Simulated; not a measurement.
# Gradients around a point defect in SiS2 with Br replacing S

Defect: Br replacing S, cell charge +1, 24 atoms; a supercell of SiS2 (space group P2_1/c) built from a computed structure from the Materials Project (it need not be an observed phase), with the ions relaxed around the defect (PBE).

```xyz
24
Lattice="-1.4298 7.9469 5.7031 4.9942 0.0000 5.7031 6.4240 7.9469 0.0000" Properties=species:S:1:pos:R:3 pbc="T T T"
Si    6.2597   10.7026    3.5597
Si    4.8849   10.8533    9.2119
Si    4.4207    6.9037    5.0248
Si    9.3635   14.8089   10.7989
Si    5.1191    5.0352    2.1956
Si    3.5308    5.0928    7.8450
Si    0.5876    1.0761    0.6148
Si    5.5879    9.0129    6.3876
Br    0.8037    4.8639    2.9160
S     5.6924   12.7608    8.6331
S     9.9942    8.7868    5.6228
S     3.5930    8.7928    5.6228
S     4.3111    3.1261    2.7726
S     9.3023   11.1058    8.4861
S     6.4186    7.1257    5.7721
S    -0.0422    7.0962    5.7978
S     7.3215    9.0756    2.7713
S     5.9083    9.1054    8.5027
S     3.3718   13.0528    5.7671
S     3.4424    5.1029    5.7384
S     4.1004    6.7886    2.9069
S     2.6949    6.8501    8.6321
S     6.5877   10.7871    5.6496
S     6.6060    2.8186    5.6439
```

Atoms are numbered from 1 in the order listed; like atoms form one site, named after its first atom.

The defect sits at fractional position (0.4422, 0.0691, 0.1698).

All values are calculated (DFT, r2SCAN, plane waves and PAW, scalar-relativistic, 500 eV cutoff, Γ-centred 3×3×3 k-points, Fermi–Dirac smearing 0.01 eV, cell charge +1), not measured.

C_Q = eQV_zz/h, which is 24.18 MHz for Q = 1 b and V_zz = 10²¹ V/m²; η = (V_xx − V_yy)/V_zz.

Moments used: Q(79Br) = 308.7 mb; Q(33S) = -69.40 mb. A dash for C_Q marks nuclei without such a moment.

The last gradient column comes from a run on the pure host: its own cell of 12 atoms at the same lattice, r2SCAN, 5×4×5 k-points, ions relaxed with PBE. Small differences can come from the two k-meshes. The host run has forces up to 0.3 eV/Å, so its positions are off equilibrium and its gradients hang on them.

Task: List the sites by distance from the defect with their parameters.

Result: The run is not spin-polarised.

```
site  atoms alike  distance (Å)  V_zz (10²¹ V/m²)     η  C_Q (MHz)  V_zz (η) in the pure host
  Br            1          0.00             -39.5  0.12       -295            S -13.29 (0.62)
 Si6            1          2.41              6.12  0.22          –                0.76 (0.60)
 Si1            1          2.41              6.61  0.08          –                0.76 (0.60)
 S14            1          3.38            -15.17  0.60       25.5              -13.29 (0.62)
 S23            1          3.46            -15.08  0.66       25.3              -13.97 (0.73)
 S22            1          3.68            -13.86  0.77       23.3              -13.97 (0.73)
 Si2            1          5.50              0.69  0.71          –                0.76 (0.60)
 S10            1          5.84            -13.18  0.62       22.1              -13.29 (0.62)
```

The nearest sites are listed, then the nearest (where missing) and the farthest of each element: 8 of 24 sites, with |V_zz| up to 14.07 on the others.

Against the pure host, among the host's own atoms, the gradient tensor moves most on Si1 at 2.41 Å, by 6.23 along its most changed direction (V_zz from 0.76 to 6.61); on S10, the farthest listed (5.84 Å), it moves by 0.38. On Si6 the largest value lies along another axis than in the host, so the two V_zz can't be compared directly.

The impurity has 2 Si at 2.41 Å, angle 78°.

The defect repeats with the cell of 24 atoms, so it feels its images. Si2 and S10 lie about as near to a second image as to the first, so V_zz and η there (zeros too) aren't those beside a lone defect. A uniform background compensates the cell's charge. At these positions the forces reach 0.3 eV/Å with r2SCAN.

Hardware: 1 thread of Intel Xeon Platinum 8488C (Sapphire Rapids) (x86_64; 4 cores open to the job, memory cap 3.0 GiB, no GPU), a shared host with a load of 0.4 a core. Wall time 2.6 min, CPU time 2.6 min, peak memory 2.2 GiB.
